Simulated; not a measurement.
# LaAgSO: a short molecular-dynamics run

What does LaAgSO do over 20 steps of 1 fs under a Langevin thermostat at 300 K? The cell is a distorted structure of 8 atoms, taken as it stands, without a relaxation.

Method: DFT PBE, plane waves, PAW, scalar-relativistic, no spin polarisation.

## 1. The starting structure

The cell holds 8 atoms (Ag2La2O2S2): a = 4.043 Å, b = 4.035 Å, c = 9.009 Å, α = 89.86°, β = 90.17°, γ = 89.79°.

Coordinates:

```
La S O Ag
1.0
     4.04254    0.00723   -0.00609
     0.00723    4.03485    0.00493
    -0.01356    0.01098    9.00890
La S O Ag
2 2 2 2
Direct
  0.26587 0.25556 0.13567
  0.72066 0.70979 0.88602
  0.17184 0.26284 0.69792
  0.68376 0.77738 0.28880
  0.78837 0.25717 0.00844
  0.19685 0.78082 0.03130
  0.76078 0.29190 0.47573
  0.24236 0.75665 0.50470
```

## 2. Molecular dynamics

input.yaml reads:

```yaml
crystal:
  lattice:
    - [4.042537, 0.007234, -0.006085]
    - [0.007234, 4.034853, 0.004926]
    - [-0.01356, 0.010978, 9.008899]
  atoms:
    - { symbol: La, position: [0.265872, 0.255561, 0.135672] }
    - { symbol: La, position: [0.720663, 0.70979, 0.886019] }
    - { symbol: S, position: [0.171838, 0.262843, 0.697924] }
    - { symbol: S, position: [0.683757, 0.777379, 0.2888] }
    - { symbol: O, position: [0.788372, 0.257172, 0.008436] }
    - { symbol: O, position: [0.196851, 0.780823, 0.031299] }
    - { symbol: Ag, position: [0.76078, 0.291896, 0.475726] }
    - { symbol: Ag, position: [0.242362, 0.756653, 0.5047] }
kpoints:
  mp_grid: { grid: [4, 4, 2] }
magnetization:
  spin_polarized: false
scf:
  occupations: { method: cold, width: 0.15 }
hamiltonian:
  pseudopotentials: { kind: paw }
  xc: pbe
basis:
  ecutwfc: 420
md:
  timestep: 1.0
  n_steps: 20
  ensemble: nvt_langevin
  temperature: 300.0
  initial_velocities: maxwell_boltzmann
  seed: 356097
```

The run is started by

```sh
$ dft run input.yaml --threads 2 --pin off --max-ram 2560MiB --backend cpu --events-out ev --progress --plain --runs-dir out
```

Output:

```text
Warning: md: disabling space-group detection — thermal motion breaks the input geometry's symmetry, so no spatial operation reduces the k-mesh or symmetrises the density; time reversal is kept, so that k and −k are solved as one point where they differ and the mesh holds both, and exact exchange and, on two spinor components, a DFT+U term hold to it where the run has them: on two components no moment then forms, and a state that bears one, which a typed moment (crystal.atoms[].spin; refused beside efield: under a hybrid functional) reaches, can lie lower, under hf by electronvolts; crystal.symmetry.detect: false (a key that needs symmetry detection or time reversal refuses this as the deck is read) with time_reversal: false beside it drops time reversal too
Warning: RAYON_NUM_THREADS=2 ignored (pool sized by the plan → 2); use --threads N
Engine: dft, x86_64-unknown-linux-gnu
Pseudopotentials: kind: paw
Pseudopotential: La, paw, valence charge 11, recommended cutoff 420 eV (normal), La.paw
Pseudopotential: S, paw, valence charge 6, recommended cutoff 420 eV (normal), S.paw
Pseudopotential: O, paw, valence charge 6, recommended cutoff 420 eV (normal), O.paw
Pseudopotential: Ag, paw, valence charge 19, recommended cutoff 420 eV (normal), Ag.paw
Functional definition: PBE
  parameter kappa = 0.804
  parameter beta = 0.06672455060314922
  exchange = pbe_x(kappa = kappa, mu = beta*pi^2/3)
  correlation = pbe_c(beta = beta)
Crystal: 8 atoms, lattice volume = 146.944 Å³
Basis set: ecut = 420 eV, 2887 PW (Γ), exchange–correlation on 60×54×128 points (8 copies of the dense FFT grid, shifted against one another)
Bands: 51, of which v1, the nominal top of the filled ones, is band 42 counted from 1 (41 counted from 0)
Symmetry: 1 space group operations
k-points: 20 of 32 (time reversal used)
Non-local potential: La, projectors of the file, l = 0: 3, l = 1: 2, l = 2: 2, l = 3: 3
Non-local potential: S, projectors of the file, l = 0: 2, l = 1: 2, l = 2: 2
Non-local potential: O, projectors of the file, l = 0: 2, l = 1: 2, l = 2: 1
Non-local potential: Ag, projectors of the file, l = 0: 3, l = 1: 2, l = 2: 2, l = 3: 1
PAW form: soft (Blöchl's): semilocal exchange-correlation on the pseudo side does not see the compensation charge
PAW one-centre angular grid: La, 590 points (default); XC on 64 Gauss nodes
PAW one-centre angular grid: S, 110 points (default); XC on 64 Gauss nodes
PAW one-centre angular grid: O, 110 points (default); XC on 64 Gauss nodes
PAW one-centre angular grid: Ag, 590 points (default); XC on 64 Gauss nodes
Initial density: superposition of atomic densities (neutral atoms: chi_scale 0, normalization atom), corrected by the library's trained network
Initial wavefunctions: pseudopotential atomic-orbital guess
Functional: x = pbe(κ = 0.804, μ = 0.2195149727645171), c = pbe(β = 0.06672455060314922)
SCF iter   1: F=—  HF=-30629.932130 eV  |F-HF|=—  |Δ(HF+E_count)|=         —  Δρ=2.52e-3  dr2=4.67e-3  ethr=1.77e-3  ⟨swp⟩=7.5  Hψ=4198  notcnv=0
preconditioner: auto → Resta (q_TF=auto, 2.485 Å⁻¹)  ε∞=6.9  [insulator: Δε(μ)=1.393 eV  Ē_g=10.109 eV  σ=0.150 eV  W_gap=1.00  n_scr=38 (ndim 8)  ℏωp=24.5 eV  f_vac=0.002  D(μ)=0.00/eV (n_scr^D=0)  ε∞_Penn≈6.9]
SCF iter   2: F=—  HF=-30629.936285 eV  |F-HF|=—  |Δ(HF+E_count)|=   4.15e-3  S|Δr|=  3.63e-11  Δρ=1.41e-3  dr2=2.07e-3  ethr=5.56e-6  ⟨swp⟩=2.0  Hψ=2012  notcnv=0
SCF iter   3: F=—  HF=-30629.936960 eV  |F-HF|=—  |Δ(HF+E_count)|=   6.75e-4  S|Δr|=  7.01e-11  Δρ=6.35e-4  dr2=4.30e-4  ethr=2.47e-6  ⟨swp⟩=3.0  Hψ=1585  notcnv=0
SCF iter   4: F=—  HF=-30629.937195 eV  |F-HF|=—  |Δ(HF+E_count)|=   2.35e-4  S|Δr|=  9.98e-12  Δρ=2.96e-4  dr2=1.19e-4  ethr=5.11e-7  ⟨swp⟩=2.0  Hψ=1581  notcnv=0
SCF iter   5: F=—  HF=-30629.937194 eV  |F-HF|=—  |Δ(HF+E_count)|=   1.37e-6  S|Δr|=  3.75e-10  Δρ=7.68e-5  dr2=1.08e-5  ethr=1.41e-7  ⟨swp⟩=2.0  Hψ=1581  notcnv=0
SCF iter   6: F=—  HF=-30629.937159 eV  |F-HF|=—  |Δ(HF+E_count)|=   3.51e-5  S|Δr|=    0.00e0  Δρ=3.47e-5  dr2=1.90e-6  ethr=1.28e-8  ⟨swp⟩=2.0  Hψ=1585  notcnv=0
SCF iter   7: F=—  HF=-30629.937161 eV  |F-HF|=—  |Δ(HF+E_count)|=   2.04e-6  S|Δr|=  3.71e-10  Δρ=1.19e-5  dr2=4.32e-7  ethr=2.27e-9  ⟨swp⟩=2.0  Hψ=1755  notcnv=0
SCF iter   8: F=—  HF=-30629.937161 eV  |F-HF|=—  |Δ(HF+E_count)|=   2.62e-8  S|Δr|=  5.54e-13  Δρ=2.99e-6  dr2=3.33e-8  ethr=5.14e-10  ⟨swp⟩=2.0  Hψ=1366  notcnv=0
SCF iter   9: F=-30629.937161 eV  HF=-30629.937161 eV  |F-HF|=5.66e-9  |Δ(HF+E_count)|=   2.67e-9  S|Δr|=  2.77e-13  Δρ=2.36e-6  dr2=7.96e-9  ethr=9.52e-12  ⟨swp⟩=4.5  Hψ=3633  notcnv=0
SCF 1 converged in 9 iterations: F = -30629.937161 eV  dr2 = 7.96e-9
md step     0: t =     0.00 fs  T =   262.5 K  F+E_penalty+E_count = -30629.93716079 eV  E_kin = 0.271446 eV  (9 SCF iters)
[... 12 lines left out ...]
md step     1: t =     1.00 fs  T =   254.0 K  F+E_penalty+E_count = -30629.94027856 eV  E_kin = 0.262703 eV  (7 SCF iters)
[... 10 lines left out ...]
md step     2: t =     2.00 fs  T =   275.5 K  F+E_penalty+E_count = -30629.95398390 eV  E_kin = 0.284897 eV  (7 SCF iters)
[... 1 line left out ...]
md step     3: t =     3.00 fs  T =   299.2 K  F+E_penalty+E_count = -30629.97685621 eV  E_kin = 0.309363 eV  (7 SCF iters)
md step     4: t =     4.00 fs  T =   348.6 K  F+E_penalty+E_count = -30630.00747543 eV  E_kin = 0.360501 eV  (7 SCF iters)
md step     5: t =     5.00 fs  T =   386.4 K  F+E_penalty+E_count = -30630.04637939 eV  E_kin = 0.399584 eV  (5 SCF iters)
md step     6: t =     6.00 fs  T =   435.5 K  F+E_penalty+E_count = -30630.09128801 eV  E_kin = 0.450316 eV  (4 SCF iters)
md step     7: t =     7.00 fs  T =   518.4 K  F+E_penalty+E_count = -30630.13952142 eV  E_kin = 0.536061 eV  (5 SCF iters)
md step     8: t =     8.00 fs  T =   604.2 K  F+E_penalty+E_count = -30630.19040652 eV  E_kin = 0.624752 eV  (4 SCF iters)
md step     9: t =     9.00 fs  T =   638.1 K  F+E_penalty+E_count = -30630.24399424 eV  E_kin = 0.659811 eV  (5 SCF iters)
md step    10: t =    10.00 fs  T =   672.9 K  F+E_penalty+E_count = -30630.29906291 eV  E_kin = 0.695832 eV  (7 SCF iters)
md step    11: t =    11.00 fs  T =   693.5 K  F+E_penalty+E_count = -30630.35396513 eV  E_kin = 0.717110 eV  (4 SCF iters)
md step    12: t =    12.00 fs  T =   757.1 K  F+E_penalty+E_count = -30630.40777978 eV  E_kin = 0.782865 eV  (4 SCF iters)
md step    13: t =    13.00 fs  T =   782.3 K  F+E_penalty+E_count = -30630.45941673 eV  E_kin = 0.808963 eV  (4 SCF iters)
md step    14: t =    14.00 fs  T =   820.6 K  F+E_penalty+E_count = -30630.50784645 eV  E_kin = 0.848612 eV  (5 SCF iters)
md step    15: t =    15.00 fs  T =   821.5 K  F+E_penalty+E_count = -30630.55229201 eV  E_kin = 0.849522 eV  (5 SCF iters)
md step    16: t =    16.00 fs  T =   877.6 K  F+E_penalty+E_count = -30630.59188406 eV  E_kin = 0.907556 eV  (5 SCF iters)
md step    17: t =    17.00 fs  T =   894.7 K  F+E_penalty+E_count = -30630.62657221 eV  E_kin = 0.925218 eV  (4 SCF iters)
md step    18: t =    18.00 fs  T =   934.9 K  F+E_penalty+E_count = -30630.65528659 eV  E_kin = 0.966745 eV  (4 SCF iters)
md step    19: t =    19.00 fs  T =   890.1 K  F+E_penalty+E_count = -30630.67699174 eV  E_kin = 0.920483 eV  (4 SCF iters)
[... 11 lines left out ...]
md step    20: t =    20.00 fs  T =   888.0 K  F+E_penalty+E_count = -30630.69195109 eV  E_kin = 0.918223 eV  (8 SCF iters)
SCF converged after 8 iterations
Stability not checked: this state was not tested for a lower state beside it, because cold or Methfessel-Paxton smearing, or corrected tetrahedra, fill the levels in a way that the test cannot read (fill_not_monotonic; see scf.lower_state_search)
Free energy (F): -30630.691951 eV
Harris-Foulkes:  -30630.691951 eV  (|F-HF|=7.64e-10)
Internal energy: -30630.691951 eV  (E = F + TS)
E sigma→0 (E₀):  -30630.691951 eV
Fermi energy:    12.160321 eV
Step filling:    the computed levels leave a gap of 1.4365 eV = 9.6 smearing widths at the electron count; against every level under it full and every level over it empty, smearing changes F+E_penalty+E_count by +1.04e-12 meV and its σ→0 estimate by -1.96e-10 meV
--- Per-component energies (eV) ---
  E_band       = -622.794204
  E_kinetic    = 2014.573598
  E_local      = -8595.204541  (includes V_loc(G=0)·N_el)
  E_nonlocal   = 508.776352
  E_hartree    = 3809.974712
  E_xc         = -994.623012
  E_vxc        = -1133.991031  (∫ρ·V_xc dr)
  E_paw        = -20157.831607  (= ΣΔE_a)
  E_vpaw       = -1036.902702  (= ΣTr[D̂ρ^β])
  E_aug_tail   = 0.005517  (compensation charges beyond the density's cutoff)
  E_ewald      = -7216.362971
  E_smearing   = 0.000000  (= −TS)
  E_closure    = 0.000000  (closes the sum)
  Σ components = -30630.691951   (vs F -30630.691951, Δ=0.00e0)
--- Forces (eV/Å), atoms counted from 1 ---
  atom   1  La    -1.53129831    -0.73933720     1.49260800
  atom   2  La     0.28435279     1.31179698    -1.73844757
  atom   3  S     -0.04329238    -0.25375943    -0.31232121
  atom   4  S      0.41860700     0.11397032     0.43154245
  atom   5  O      0.42117991    -0.32103624    -0.42611528
  atom   6  O      0.28433809     0.05705619    -0.30134287
  atom   7  Ag     0.00048302    -0.51352941     0.54651221
  atom   8  Ag     0.16561561     0.34484569     0.30757460
  max |Σ_I F_I| component: 1.43e-5 eV/Å
--- MD trajectory: 20 steps, t = 0.0 → 20.0 fs ---
  final state: T = 888.0 K   F+E_penalty+E_count = -30630.69195109 eV   E_kin = 0.918223 eV
```

Run time: 63 s. Hardware: 2 threads of Intel Xeon Platinum 8488C (Sapphire Rapids), shared host; peak memory 0.6 GiB.

## 3. What the atoms did

The trajectory, every 2 steps (energies from step 0); msd is the mean square displacement from the start, the centre of mass held:

```csv
time (fs),T (K),potential energy change (meV/atom),msd O (Å²),msd S (Å²),msd Ag (Å²),msd La (Å²)
0.0,262,0.0,0.000,0.000,0.000,0.000
2.0,276,-2.1,0.000,0.000,0.000,0.000
4.0,349,-8.8,0.000,0.000,0.000,0.000
6.0,435,-19.3,0.001,0.001,0.000,0.000
8.0,604,-31.7,0.003,0.002,0.001,0.000
10.0,673,-45.2,0.007,0.003,0.001,0.000
12.0,757,-58.8,0.012,0.004,0.002,0.001
14.0,821,-71.3,0.020,0.005,0.002,0.001
16.0,878,-81.8,0.032,0.007,0.003,0.001
18.0,935,-89.8,0.046,0.009,0.004,0.001
20.0,888,-94.3,0.063,0.011,0.005,0.002
```

time (fs), T (K) and a bar:
```
      0.0        262 
      1.0        254 
      2.0        276 #
      3.0        299 ##
      4.0        349 ####
      5.0        386 ######
      6.0        435 ########
      7.0        518 ############
      8.0        604 ###############
      9.0        638 #################
     10.0        673 ##################
     11.0        693 ###################
     12.0        757 ######################
     13.0        782 #######################
     14.0        821 #########################
     15.0        822 #########################
     16.0        878 ###########################
     17.0        895 ############################
     18.0        935 ##############################
     19.0        890 ############################
     20.0        888 ############################
```

## 4. Frames from the trajectory

Positions (Å) and forces (eV/Å):

```xyz
8
Lattice="4.043 0.007 -0.006 0.007 4.035 0.005 -0.014 0.011 9.009" Properties=species:S:1:pos:R:3:forces:R:3 pbc="T T T" time_fs=2.0 T=276 dE=-0.0168
La    1.074    1.038    1.223   -0.404    0.545    2.687
La    2.906    2.876    7.979    0.393    1.768   -1.634
S     0.697    1.075    6.290    0.193   -0.077    0.002
S     2.761    3.143    2.606    0.524   -0.114    1.242
O     3.182    1.042    0.081   -1.993   -0.571   -0.398
O     0.798    3.146    0.288    1.173   -1.511   -2.067
Ag    3.072    1.189    4.275   -0.183   -0.455    0.087
Ag    0.978    3.060    4.553    0.296    0.415    0.082
8
Lattice="4.043 0.007 -0.006 0.007 4.035 0.005 -0.014 0.011 9.009" Properties=species:S:1:pos:R:3:forces:R:3 pbc="T T T" time_fs=5.0 T=386 dE=-0.1092
La    1.074    1.044    1.225   -0.532    0.317    2.579
La    2.905    2.872    7.975    0.391    1.760   -1.603
S     0.712    1.082    6.293    0.155   -0.098   -0.010
S     2.756    3.139    2.615    0.522   -0.074    1.179
O     3.161    1.039    0.089   -1.788   -0.579   -0.401
O     0.801    3.133    0.282    1.126   -1.273   -1.981
Ag    3.073    1.188    4.263   -0.162   -0.463    0.138
Ag    0.978    3.062    4.560    0.288    0.409    0.098
8
Lattice="4.043 0.007 -0.006 0.007 4.035 0.005 -0.014 0.011 9.009" Properties=species:S:1:pos:R:3:forces:R:3 pbc="T T T" time_fs=8.0 T=604 dE=-0.2532
La    1.074    1.051    1.229   -0.710    0.045    2.420
La    2.903    2.869    7.969    0.396    1.723   -1.572
S     0.729    1.088    6.296    0.112   -0.118   -0.039
S     2.753    3.134    2.626    0.515   -0.032    1.082
O     3.131    1.033    0.098   -1.469   -0.567   -0.402
O     0.815    3.115    0.264    1.017   -0.978   -1.821
Ag    3.072    1.187    4.249   -0.126   -0.469    0.206
Ag    0.979    3.065    4.566    0.264    0.396    0.127
8
Lattice="4.043 0.007 -0.006 0.007 4.035 0.005 -0.014 0.011 9.009" Properties=species:S:1:pos:R:3:forces:R:3 pbc="T T T" time_fs=10.0 T=673 dE=-0.3619
La    1.072    1.056    1.232   -0.850   -0.149    2.295
La    2.902    2.868    7.965    0.391    1.679   -1.554
S     0.741    1.091    6.297    0.082   -0.133   -0.061
S     2.751    3.131    2.634    0.507   -0.006    1.005
O     3.106    1.027    0.106   -1.198   -0.548   -0.418
O     0.826    3.100    0.246    0.922   -0.755   -1.671
Ag    3.072    1.187    4.239   -0.106   -0.472    0.255
Ag    0.980    3.067    4.570    0.251    0.386    0.150
8
Lattice="4.043 0.007 -0.006 0.007 4.035 0.005 -0.014 0.011 9.009" Properties=species:S:1:pos:R:3:forces:R:3 pbc="T T T" time_fs=12.0 T=757 dE=-0.4706
La    1.071    1.059    1.235   -0.988   -0.323    2.155
La    2.902    2.867    7.961    0.372    1.623   -1.556
S     0.751    1.093    6.299    0.056   -0.149   -0.091
S     2.751    3.128    2.642    0.490    0.019    0.910
O     3.078    1.021    0.114   -0.904   -0.523   -0.430
O     0.838    3.084    0.223    0.823   -0.545   -1.471
Ag    3.072    1.186    4.229   -0.086   -0.478    0.308
Ag    0.981    3.070    4.575    0.237    0.376    0.175
8
Lattice="4.043 0.007 -0.006 0.007 4.035 0.005 -0.014 0.011 9.009" Properties=species:S:1:pos:R:3:forces:R:3 pbc="T T T" time_fs=15.0 T=822 dE=-0.6151
La    1.068    1.064    1.241   -1.210   -0.537    1.909
La    2.903    2.868    7.955    0.330    1.525   -1.606
S     0.768    1.100    6.301    0.017   -0.185   -0.159
S     2.751    3.123    2.655    0.463    0.061    0.745
O     3.033    1.008    0.122   -0.421   -0.460   -0.421
O     0.856    3.061    0.177    0.661   -0.277   -1.078
Ag    3.072    1.186    4.215   -0.054   -0.489    0.393
Ag    0.983    3.076    4.582    0.214    0.362    0.218
8
Lattice="4.043 0.007 -0.006 0.007 4.035 0.005 -0.014 0.011 9.009" Properties=species:S:1:pos:R:3:forces:R:3 pbc="T T T" time_fs=18.0 T=935 dE=-0.7181
La    1.065    1.068    1.249   -1.413   -0.689    1.657
La    2.904    2.870    7.949    0.294    1.398   -1.682
S     0.783    1.107    6.303   -0.020   -0.225   -0.245
S     2.751    3.121    2.668    0.435    0.093    0.561
O     2.986    0.993    0.128    0.084   -0.379   -0.420
O     0.875    3.034    0.125    0.456   -0.047   -0.621
Ag    3.072    1.186    4.202   -0.021   -0.502    0.483
Ag    0.985    3.081    4.588    0.186    0.351    0.268
8
Lattice="4.043 0.007 -0.006 0.007 4.035 0.005 -0.014 0.011 9.009" Properties=species:S:1:pos:R:3:forces:R:3 pbc="T T T" time_fs=20.0 T=888 dE=-0.7548
La    1.063    1.069    1.254   -1.531   -0.739    1.493
La    2.904    2.872    7.945    0.284    1.312   -1.738
S     0.792    1.112    6.306   -0.043   -0.254   -0.312
S     2.751    3.120    2.679    0.419    0.114    0.432
O     2.954    0.983    0.132    0.421   -0.321   -0.426
O     0.890    3.019    0.089    0.284    0.057   -0.301
Ag    3.072    1.186    4.193    0.000   -0.514    0.547
Ag    0.986    3.084    4.591    0.166    0.345    0.308
```

## 5. Summary of results

| quantity | value |
| --- | --- |
| length | 20 steps of 1 fs |
| temperature, first and last step | 262 and 888 K |
| temperature, second half | mean 821 K, from 673 to 935 K |
| potential energy, second half | -74 meV/atom from the start |
| mean square displacement, second half | O 0.029, S 0.006, Ag 0.003, La 0.001 Å² |

**Reading.** Against a set 300 K the second half averages 821 K, going from 673 to 888 K over that half; the potential energy of that half lies 74 meV/atom under the start, so the atoms have moved to lower-lying arrangements, and the energy set free heats the cell. The farthest move is 0.25 Å, against a mean nearest distance of 2.4 Å at the start: no atom has changed site so far. Averages from a run of 20 fs with 8 atoms are rough.
